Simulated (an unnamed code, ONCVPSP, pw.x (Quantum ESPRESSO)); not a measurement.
**Zn (Z = 30): does the ONCV potential hold in the solid?**

Zn, optimised norm-conserving Vanderbilt (ONCV), made with ONCVPSP 4.0.1.1 (patched build) (PBEsol, scalar-relativistic). Core [Ar] 3d10, reference 4s1.75 4p0.25. Waves: 4s: rc 1.90 bohr, ncon 3, nbas 6, qcut 2.7 1/bohr, 2 projectors, debl 1 Ha; 4p: rc 3.00 bohr, ncon 4, nbas 9, qcut 2.5 1/bohr, 2 projectors, debl 1.9 Ha; d scattering state at 0.38 Ha: rc 2.95 bohr, ncon 4, nbas 8, qcut 3.4 1/bohr, 2 projectors, debl 0.4 Ha. Local part: polynomial inside 1.60 bohr (lpopt 3, dvloc0 0 Ha). Core correction: polynomial model core, fcfact 0.7.

Crystal test: bcc Zn in pw.x 7.5, no spin, 15³ k-points, Fermi–Dirac smearing 0.01 Ry, cutoffs 65/260 Ry. The reference is all-electron LAPW (unnamed code) with the same functional, mesh and smearing; V0 and B0 come from Birch–Murnaghan fits to the pressures at five volumes. Errors are pseudo minus all-electron; Δ is the rms difference of the E(V) curves that follow from these fits, minima aligned, over ±6 % about the mean V0. Mesh and smearing are coarse, so the numbers serve the comparison and aren't converged zero-temperature values; the lattice is a test structure that the element need not adopt.

| V (Å³/atom) | P all-electron (GPa) | P pseudo (GPa) |
| --- | --- | --- |
| 13.448 | 6.17 | -1.12 |
| 13.802 | 3.40 | -2.92 |
| 14.156 | 1.02 | -4.44 |
| 14.510 | -1.02 | -5.74 |
| 14.864 | -2.76 | -6.84 |

All-electron: a0 = 3.060 Å (V0 = 14.33 Å³/atom), B0 = 82.5 GPa.

Pseudopotential: mean pressure error (GPa): -5.57. The pressure does not cross zero within the volumes sampled, so no fit is given. The largest radius (3.00 bohr) exceeds half the bond length (2.49 bohr), so the spheres overlap, which is one possible source of error among others. This is a poor potential for the solid.

At the middle volume, how do free energy and pressure move when the wave cutoff is lowered (ecutrho kept at four times it)?

| cutoff (Ry) | shift of F (meV/atom) | shift of P (GPa) |
| --- | --- | --- |
| 29 | +79.8 | +0.88 |
| 39 | +51.0 | -0.09 |
| 52 | +12.1 | +0.61 |

The run at the middle volume (120 k-points, 5 iterations) took about 14 s on one core of a shared host (Neoverse-N1, 64 threads, 124 GiB, load 56).
